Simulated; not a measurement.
A crystal relaxed with r2SCAN has space group P6_3/mmc (No. 194) and a = 4.132 Å, c = 7.163 Å.

```csv
atom,site,x,y,z
Ca,2a,0.0000,0.0000,0.0000
Xx,2c,0.3333,0.6667,0.2500
```

With r2SCAN the valence top lies at Γ and the conduction bottom at M, 2.68 eV higher; the smallest vertical gap, at Γ, is 2.92 eV. HSE06 gives an indirect gap of 3.20 eV, from Γ to M; the least direct gap is 3.53 eV at Γ. Meshes: r2SCAN 12×12×4, HSE06 6×6×4. r2SCAN's ε∞ is 5.0 along x and y, 5.1 along z.

Problem. Which element is Xx?
A. S
B. Se
C. Te
D. O

Solution. B. Xx is Se: CaSe, NiAs type. Around Ca lie 6 Se at 2.98 Å; around Se lie 6 Ca at 2.98 Å.

(Calculated; spin-unpolarised; the phase may be known or hypothetical.)

Spin-orbit coupling is left out.

The meshes of the hybrids are coarse, so their gaps aren't converged to the digits shown.

Cost: 8 timed runs behind this (inputs of 4 atoms) took 5.6 s to 2.8 min of wall time each (median 17 s), on 2 threads of Arm Neoverse V1. The hosts were shared with other jobs. The program was a development build.
